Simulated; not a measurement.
Method: DFT PBE, scalar-relativistic, plane waves, PAW. All cells share a 420 eV cutoff and Γ-centred k meshes spaced at most about 0.3 Å⁻¹ (about 0.25 or finer for metals, 2π included). No spin polarisation.

Temperature and zero-point effects are left out.

Two relaxed structures of Hf2TaN2:

A.

Space group R-3m:H (No. 166). a = 3.129 Å, b = 3.129 Å, c = 24.737 Å, α = 90.00°, β = 90.00°, γ = 120.00°
```tsv
atom	site	symmetry	x	y	z
Hf	6c	3m	0.6667	0.3333	0.8949
Ta	3a	-3m	0.0000	0.0000	0.0000
N	6c	3m	0.0000	0.0000	0.7173
```

B.

Space group P-3m1 (No. 164). a = 3.402 Å, b = 3.402 Å, c = 8.377 Å, α = 90.00°, β = 90.00°, γ = 120.00°
```tsv
atom	site	symmetry	x	y	z
Hf	2d	3m.	0.6667	0.3333	0.6742
Ta	1a	-3m.	0.0000	0.0000	0.0000
N	2d	3m.	0.6667	0.3333	0.3884
```

Question: Which form is favoured at zero pressure, and by what margin per atom?

Answer: A is lower, by 0.31 eV/atom. A has space group R-3m (No. 166), 14.0 Å³/atom and no gap on its mesh; B has space group P-3m1 (No. 164), 16.8 Å³/atom and no gap. Counting N atoms around Hf and Ta (those within 1.25 times the shortest such distance or 1.15 times the sum of covalent radii, 1.27 where that leaves under three; a plus sign parts nearer from farther groups; the shortest distance is added where it exceeds 1.18 times the sum of covalent radii), A has Hf 3, Ta 6 and B has Hf 3+1, Ta 6 from 3.8 Å. The denser one is the lower, and pressure would at first widen the difference. In A, around Hf lie 3 N at 2.25 Å, 7 Hf at 3.05–3.13 Å and 3 Ta at 3.17 Å; Ta has 6 N at 2.20 Å, 6 Ta at 3.13 Å and 6 Hf at 3.17 Å; N is surrounded by 3 Ta at 2.20 Å and 3 Hf at 2.25 Å. In B, Hf has 3 N at 2.03 Å, 1 N at 2.39 Å and 3 Ta at 3.36 Å; Ta has 6 Hf at 3.36 Å, 6 Ta at 3.40 Å and 6 N at 3.80 Å; around N lie 3 Hf at 2.03 Å, 1 Hf at 2.39 Å, 3 N at 2.71 Å, 6 N at 3.40 Å and 3 Ta at 3.80 Å. Both come from invented guesses.

These runs have no spin–orbit coupling, which can matter for Hf and Ta. Cells relaxed within their symmetry can be saddle points.
